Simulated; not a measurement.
Level of theory: DFT PBE, scalar-relativistic, plane waves, PAW. All cells share a 420 eV cutoff and Γ-centred k meshes spaced at most about 0.3 Å⁻¹ (about 0.25 or finer for metals, 2π included). No spin polarisation.

Temperature and zero-point effects are left out.

Two forms of TeO5 were relaxed alike.

A. Space group P-31m (No. 162), trigonal, a = 5.198 Å, c = 10.207 Å. Around Te lie 6 O at 1.97 Å and 3 Te at 3.00 Å; O on a site of symmetry 3 has 1 O at 1.22 Å; O on a site of symmetry m has 2 Te at 1.97 Å.

B. Space group P4/mmm (No. 123), tetragonal, a = 4.136 Å, c = 3.996 Å. Te has 6 O at 2.00–2.07 Å; O on a site of symmetry 4mm is surrounded by 1 O at 1.19 Å; O on a site of symmetry mmm is surrounded by 2 Te at 2.07 Å; around O on a site of symmetry 4/mmm lie 2 Te at 2.00 Å.

**Question.** Which is lower in energy, and by how much?

**Answer.** A is lower, by 299 meV/atom. A has space group P-31m (No. 162), 19.9 Å³/atom and no gap on its mesh; B has space group P4/mmm (No. 123), 11.4 Å³/atom and no gap. A holds Te–Te nets (shortest 3.00 Å) and O–O pairs (shortest 1.22 Å, as in O₂); B holds O–O pairs (shortest 1.19 Å, as in O₂). Both come from invented guesses.

Weakly bound directions are ill-defined at this level, which has no dispersion term (P-31m), and this can change margins and order among such cells. Spin–orbit coupling, which can matter for Te, is left out. Cells relaxed within their symmetry can be saddle points.
